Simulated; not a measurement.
The calculation used an electronic-structure code, DFT PBE, scalar-relativistic, plane waves, PAW. All cells share a 420 eV cutoff and Γ-centred k meshes spaced at most about 0.3 Å⁻¹ (about 0.25 or finer for metals, 2π included). No spin polarisation.

Temperature and zero-point effects are left out.

Two forms of MgReP3 were relaxed alike.

A.

Space group R3m:H (No. 160). a = 5.495 Å, b = 5.495 Å, c = 10.571 Å, α = 90.00°, β = 90.00°, γ = 120.00°
```csv
atom,site,symmetry,x,y,z
Mg,3a,3m,0.3333,0.6667,0.7828
Re,3a,3m,0.3333,0.6667,0.0996
P,9b,.m,0.2001,0.7999,0.3073
```

B.

Space group R3m:H (No. 160). a = 5.396 Å, b = 5.396 Å, c = 10.877 Å, α = 90.00°, β = 90.00°, γ = 120.00°
| atom | site | symmetry | x | y | z |
| --- | --- | --- | --- | --- | --- |
| Mg | 3a | 3m | 0.3333 | 0.6667 | 0.1529 |
| Re | 3a | 3m | 0.3333 | 0.6667 | 0.7397 |
| P | 9b | .m | 0.1915 | 0.8085 | 0.9360 |

Task: Which form is favoured at zero pressure, and by what margin per atom?

Result: A is lower, by 175 meV/atom. A has space group R3m (No. 160), 18.4 Å³/atom and no gap on its mesh; B has space group R3m (No. 160), 18.3 Å³/atom and no gap. Counting P atoms around Mg and Re (those within 1.25 times the shortest such distance or 1.15 times the sum of covalent radii; a plus sign parts nearer from farther groups), A has Mg 3+6, Re 3+3 and B has Mg 3+6, Re 6. A and B both hold P–P units of three or more atoms. Both come from invented guesses.

Spin–orbit coupling, which can matter for Re, is left out. Cells relaxed within their symmetry can be saddle points.
